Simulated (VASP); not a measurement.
Here is a VASP 6.6.1 calculation.

INCAR

```
SYSTEM = SrMoO3
PREC = Accurate
ENCUT = 700
EDIFF = 1E-6
ISMEAR = 1
SIGMA = 0.1
LREAL = .False.
LASPH = .True.
NELM = 80
ALGO = Fast
ISIF = 2
LWAVE = .False.
LCHARG = .True.
GGA = PS
LVHAR = .True.
KPAR = 2
```

Contents of KPOINTS:

```
regular mesh
0
Gamma
  10 10 10
  0 0 0
```

POSCAR

```
SrMoO3                                  
1.0
    3.9535833563     -0.0000000000      0.0000000000
   -0.0000000000      3.9535833563     -0.0000000000
   -0.0000000000     -0.0000000000      3.9535833563
  Sr              Mo              O             
     1     1     3
Direct
     0.0000000000000000    0.0000000000000000    0.0000000000000000
     0.5000000000000000    0.5000000000000000    0.5000000000000000
     0.5000000000000000    0.5000000000000000    0.0000000000000000
     0.0000000000000000    0.5000000000000000    0.5000000000000000
     0.5000000000000000    0.0000000000000000    0.5000000000000000
```

Potentials or basis: VASP PAW PBE potentials, release 64 (Sr_sv, Mo_sv, O).

Command:

```bash
$ cat potpaw_PBE.64/Sr_sv/POTCAR potpaw_PBE.64/Mo_sv/POTCAR potpaw_PBE.64/O/POTCAR > POTCAR
$ mpirun -np 2 vasp_std > vasp.out
```

**Question.** Estimate the band gap on the k mesh.

**Answer.** None (metal or under the smearing width).

**Question.** Estimate the pressure.

**Answer.** 0.0 GPa.

Caveat: the PAW data sets were made with another functional, which shifts forces and pressure a little.

The VASP run behind this (5 atoms in its input) took 43 s (wall time) on 2 MPI ranks of Intel Xeon 6975P-C (Granite Rapids). The host was shared with other jobs, which can slow a run.
